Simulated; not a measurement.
Theory: DFT PBE, scalar-relativistic, plane waves, PAW. All cells share a 420 eV cutoff and Γ-centred k meshes spaced about 0.3 Å⁻¹ or finer (0.25 for metals, 2π included). No spin polarisation.

All energies are static (0 K, no zero-point motion).

Two forms of Hg3TeP3 were relaxed alike.

A.

```
Hg Te P
1.0
    -2.48109    2.48109    7.89248
     2.48109   -2.48109    7.89248
     2.48109    2.48109   -7.89248
Hg Te P
3 1 3
Direct
  0.47683 0.97683 0.50000
  0.97683 0.47683 0.50000
  0.27776 0.27776 0.00000
  0.08255 0.08255 0.00000
  0.78990 0.78990 0.00000
  0.31655 0.81655 0.50000
  0.81655 0.31655 0.50000
```

B.

```
Hg Te P
1.0
     5.73495    0.00000    0.00000
    -2.86748    4.96662    0.00000
     0.00000    0.00000    7.23494
Hg Te P
3 1 3
Direct
  0.50005 0.49995 0.32701
  0.50005 0.00010 0.32701
  0.99990 0.49995 0.32701
  0.00000 0.00000 0.60028
  0.20666 0.79334 0.91029
  0.20666 0.41332 0.91029
  0.58668 0.79334 0.91029
```

Question: Which is lower in energy, and by how much?

Answer: They are level within the accuracy (under 1 meV/atom apart). A has space group I4mm (No. 107), 27.8 Å³/atom and no gap on its mesh; B has space group P3m1 (No. 156), 29.4 Å³/atom and no gap. The shortest distance is 2.52 Å (P–P) in A and 2.18 Å (P–P) in B. B holds P–P units of three or more atoms (shortest 2.18 Å); in A the shortest P–P distance is 2.52 Å, near bonding range too. Even the lower one lies +0.26 eV/atom against the reference forms of the elements (uncorrected), so neither is stable at this level. In A, Hg on a site of symmetry 2mm has 1 P at 2.53 Å and 2 Te at 2.99 Å; Te is surrounded by 5 Hg at 2.99–3.08 Å; P on a site of symmetry 4mm has 4 P at 2.52 Å; 2 more sites not described. In B, Hg has 4 Hg at 2.87 Å, 2 P at 3.37 Å and 2 Te at 3.48 Å; Te is surrounded by 3 P at 3.04 Å and 6 Hg at 3.48 Å; P has 2 P at 2.18 Å, 1 Te at 3.04 Å and 2 Hg at 3.37 Å. Both come from trial cells of a structure search, whose lowest cell (Pm, 25.9 Å³/atom) lies 174 meV/atom below the lower of the two.

The k mesh leaves some 4 meV/atom of noise in the energy of each metallic cell. Weakly bound directions are ill-defined at this level, which has no dispersion term (P3m1), and this can change margins and order among such cells. Spin–orbit coupling, which can matter for Hg and Te, is left out. In I4mm, P3m1 an odd number of electrons in the primitive cell allows no gap without spin; a larger cell or a magnetic state could open one. Cells relaxed within their symmetry can be saddle points. Some candidate types were left out of the draw beforehand, so a known form may be missing.

Run times: 3 of the runs behind this (PBE cell relaxation; inputs of 7 atoms) needed 3.1 to 11 min of wall time each, on one thread of Intel Xeon Platinum 8259CL (Skylake/Cascade Lake). Launch command: `dft run input.yaml --threads 1 --pin off --max-ram 2560MiB --backend cpu --events-out ev --progress --plain --runs-dir out`. The hosts were shared with other jobs. The program was a development build.
